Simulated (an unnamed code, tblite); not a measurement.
# SiS₂ with GFN2-xTB from a Python script

These are simulated results from tblite 0.8.0, not measurements. The cell was built from a prototype and was relaxed with r2SCAN+rVV10 in plane waves (unnamed code). Not every such cell is a known phase. All runs are without spin polarisation.

Space group P-3m1 (No. 164), trigonal; conventional cell a = 3.281 Å, c = 5.893 Å, 18.31 Å³ an atom. Si is surrounded by 6 S at 2.31 Å; S is surrounded by 3 Si at 2.31 Å.

tblite solves periodic systems at the zone centre alone, so the script builds a cluster of 3×3×2 conventional cells (54 atoms), which folds in a coarse mesh of k points.

Input script:

```python
import json
from ase import Atoms
from ase.build import make_supercell
from ase.units import Bohr, GPa, Hartree
from tblite.interface import Calculator

atoms = Atoms(['Si', 'S', 'S'],
              cell=[[3.28113772, 0.0, 0.0], [-1.64056886, 2.84154862, 0.0], [0.0, 0.0, 5.89253711]],
              scaled_positions=[[0.0, 0.0, 0.0], [0.333333333, 0.666666667, 0.222889385], [0.666666667, 0.333333333, 0.777110615]],
              pbc=True)
cluster = make_supercell(atoms, [[3, 0, 0], [0, 3, 0], [0, 0, 2]])
calc = Calculator('GFN2-xTB', cluster.numbers, cluster.positions / Bohr, lattice=cluster.cell[:] / Bohr, periodic=cluster.pbc)
calc.set('temperature', 0.02 / Hartree)
calc.set('max-iter', 150)
res = calc.singlepoint()
levels = res.get('orbital-energies') * Hartree
nv = round(res.get('orbital-occupations').sum() / 2)
cells = len(cluster) // len(atoms)
out = {'energy_per_cell': res.get('energy') * Hartree / cells, 'homo': levels[nv - 1], 'lumo': levels[nv],
       'stress': (-res.get('virial') * Hartree / cluster.get_volume() / GPa).tolist(), 'charges': res.get('charges')[:len(atoms)].tolist(), 'electrons': 2 * nv / cells}
json.dump(out, open('results.json', 'w'))
for key, value in out.items():
    print(key, value)
```

Command: `python run.py`.

The log:

```
------------------------------------------------------------
  cycle        total energy    energy error   density error
------------------------------------------------------------
      1     -139.6163565876  -1.4003359E+02   4.6058920E-01
      2     -140.3720623225  -7.5570573E-01   5.3118474E-01
      3     -149.4955435810  -9.1234813E+00   2.5672015E-01
      4     -147.1359514690   2.3595921E+00   2.5559319E-01
      5     -147.4782536002  -3.4230213E-01   2.3762268E-01
      6     -149.5914430452  -2.1131894E+00   1.8139214E-02
      7     -149.6028799275  -1.1436882E-02   8.0882748E-03
      8     -149.6022295696   6.5035790E-04   5.5649756E-03
      9     -149.6025641884  -3.3461886E-04   4.6272815E-03
     10     -149.6032795898  -7.1540138E-04   1.4707751E-03
     11     -149.6033378440  -5.8254210E-05   9.2453465E-04
     12     -149.6033569916  -1.9147584E-05   6.6710862E-04
     13     -149.6033732213  -1.6229735E-05   3.0102094E-04
     14     -149.6033766132  -3.3918408E-06   1.2596049E-04
     15     -149.6033772620  -6.4886262E-07   3.5384946E-05
     16     -149.6033773138  -5.1803909E-08   7.8933487E-07
------------------------------------------------------------

energy_per_cell -226.16195836863946
homo -11.019438261537447
lumo -7.859731097149904
stress [[0.9444991822702224, -3.7054206848222384e-06, -1.1358524311470973e-05], [-3.705420684303875e-06, 0.9444949863493927, -1.8978363596415177e-05], [-1.1358524311541993e-05, -1.8978363596181e-05, -3.415632931245787]]
charges [0.634377838153367, -0.3172185299400606, -0.31720602856624275]
electrons 16.0
```

The cycle table is in hartree for the whole cluster, and the lines after it are in eV (the energy for one cell). The printed stress is in GPa and positive in compression, and the pressure is its mean diagonal.

GFN2-xTB gives a gap of 3.16 eV. On the same cell, plane-wave PBE (unnamed code, 12×12×4 k points and the special points) gives a gap of 1.37 eV and r2SCAN a gap of 1.73 eV; on shared hosts these took about 5.6 and 16 core-seconds on the 3-atom cell. Semilocal gaps usually lie below measured ones. xTB was fitted to molecules, so gaps, charges and pressures of solids can be far off, and the gap also depends on the size of the cluster.

The same script was run on cells scaled at fixed shape and fractional coordinates:

| volume (Å³/atom) | energy (meV/atom) | pressure (GPa, positive in compression) | gap (eV) |
| --- | --- | --- | --- |
| 16.12 | 63.1 | 11.61 | 3.32 |
| 17.21 | 10.4 | 4.65 | 3.26 |
| 18.31 | 0.0 | -0.51 | 3.16 |
| 19.41 | 17.6 | -4.21 | 3.02 |
| 20.51 | 55.7 | -6.78 | 2.87 |

A Birch-Murnaghan fit puts the minimum at 18.11 Å³/atom, 1.1 % below the given cell, with a bulk modulus of 73.2 GPa at fixed shape.

xTB was fitted mostly to molecules, and a small cluster samples few k points, so gaps, pressures and kinks along a curve can be far from a solid's.
